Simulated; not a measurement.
Antifluorite Be2C, relaxed with r2SCAN. The symmetry is Fm-3m (No. 225, cubic); conventional cell a = 4.321 Å, 6.72 Å³ an atom. Around C lie 8 Be at 1.87 Å; around Be lie 4 C at 1.87 Å.

The axes x, y and z are those of this cell:
```yaml
crystal:
  lattice:
    - [0.00000, 2.16049, 2.16049]
    - [2.16049, 0.00000, 2.16049]
    - [2.16049, 2.16049, 0.00000]
  atoms:
    - { symbol: C, position: [0.00000, 0.00000, 0.00000] }
    - { symbol: Be, position: [0.25000, 0.25000, 0.25000] }
    - { symbol: Be, position: [0.75000, 0.75000, 0.75000] }
```

Unstrained: The PBE gap is indirect, 1.173 eV (Γ to X), below the direct gap of 4.147 eV at Γ. The r2SCAN gap is indirect, 1.531 eV (Γ to X), below the direct gap of 4.648 eV at Γ. HSE06 gives an indirect gap of 1.912 eV, from Γ to X; the least direct gap is 5.144 eV at Γ. Meshes: PBE 10×10×10, r2SCAN 10×10×10, HSE06 8×8×8. Strains are changes of length per length, and xy shears are angles. After each strain the atoms were relaxed again with r2SCAN within the symmetry that the strain leaves, so tilts or polar shifts that break it weren't tested; points keep the names that they have in the unstrained zone. The values are computed, spin-unpolarised, and not measurements.

Q: Estimate what uniaxial -2.52 % along [111], other directions held does to the gap.

A: PBE: the gap goes from 1.173 to 1.114 eV (-0.059 eV); with r2SCAN the top three valence levels at Γ, degenerate before, become 1+2 from the top over 94 meV. r2SCAN: the gap goes from 1.531 to 1.473 eV (-0.058 eV). HSE06: the gap goes from 1.912 to 1.873 eV (-0.039 eV). The r2SCAN energy rises by 7.0 meV an atom.

Q: One strain changed the r2SCAN stress by xx -7.46, yy -7.46, zz -0.14 GPa (compression positive) and the gap by -0.195 eV (PBE), -0.203 eV (r2SCAN), -0.206 eV (HSE06). Which kind of strain was it, and roughly how large?

A: Biaxial +1.28 % in x and y, z held. The pattern of the stress gives the kind; the size needs the stiffness, so it is an estimate.

Q: One strain changed the r2SCAN stress by xx +0.40, yy +0.40, zz +0.17, xy +7.05 GPa (compression positive) and the gap by -0.093 eV (PBE), -0.096 eV (r2SCAN), -0.079 eV (HSE06). Which kind of strain was it, and roughly how large?

A: Xy shear, engineering strain (angle) -3.34 %. The pattern of the stress gives the kind; the size needs the stiffness, so it is an estimate.

The meshes of the hybrids are coarse, so their gaps aren't converged to the digits shown.

The splittings at Γ are without spin-orbit coupling, which regroups them where it is of like size or larger.

Wall times with 3 atoms in the input: PBE single point (3 runs), 0.4 to 0.48 s each on 4 threads; PBE band structure, 0.44 s on 2 threads; r2SCAN single point (4 runs), 0.63 to 0.83 s each on 2 to 4 threads; r2SCAN relaxation, 1.5 s on 2 threads; PBE relaxation, 1.7 s on 2 threads; HSE06 single point (4 runs), 9.1 to 13 s each on 2 to 4 threads. The processor wasn't recorded. Each time covers all that its run computed. The program was a development build.
